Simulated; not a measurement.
# MgCdTe$_{2}$ (P3m1) at 3 levels of theory

One geometry, relaxed with PBE; plane waves with PAW potentials, scalar-relativistic unless the row names spin-orbit coupling. No spin polarisation but for the spin–orbit row. Gaps are the least over mesh and band path; pressure is positive in compression.

```cif
data_structure
_symmetry_space_group_name_H-M 'P 1'
_symmetry_Int_Tables_number 1
_cell_length_a 4.6445
_cell_length_b 4.6445
_cell_length_c 7.5759
_cell_angle_alpha 90.000
_cell_angle_beta 90.000
_cell_angle_gamma 120.000
_cell_volume 141.53
loop_
_atom_site_label
_atom_site_type_symbol
_atom_site_fract_x
_atom_site_fract_y
_atom_site_fract_z
_atom_site_occupancy
Mg1 Mg 0.66667 0.33333 0.49474 1
Cd1 Cd 0.33333 0.66667 0.99939 1
Te1 Te 0.33333 0.66667 0.37765 1
Te2 Te 0.66667 0.33333 0.86821 1
```

| level | cutoff (eV) | k mesh | gap (eV) | pressure (GPa) |
| --- | --- | --- | --- | --- |
| PBE | 420 | 6×6×4 | 1.25 | 0.0 |

What comes out on the same cell with r2SCAN, PBE with spin-orbit coupling?

| level | cutoff (eV) | k mesh | gap (eV) | pressure (GPa) |
| --- | --- | --- | --- | --- |
| r2SCAN | 500 | 6×6×4 | 1.76 | -0.9 |
| PBE with spin-orbit coupling | 420 | 6×6×4 | 0.99 | 0.0 |

Spin-orbit coupling matters for the bands of heavy elements and enters only rows that name it.

The cell was found from a structure generator's guess, not taken from experiment.

Wall time of the runs with 4 atoms in the input, where recorded: PBE cell relaxation, 23 s; PBE single point, 59 s; r2SCAN single point, 92 s; PBE single point with spin-orbit coupling, 1.8 min. They ran on one thread of Intel Xeon 6975P-C (Granite Rapids). Each time covers all that its run computed. The hosts were shared, so the times are rough. The program was a development build.
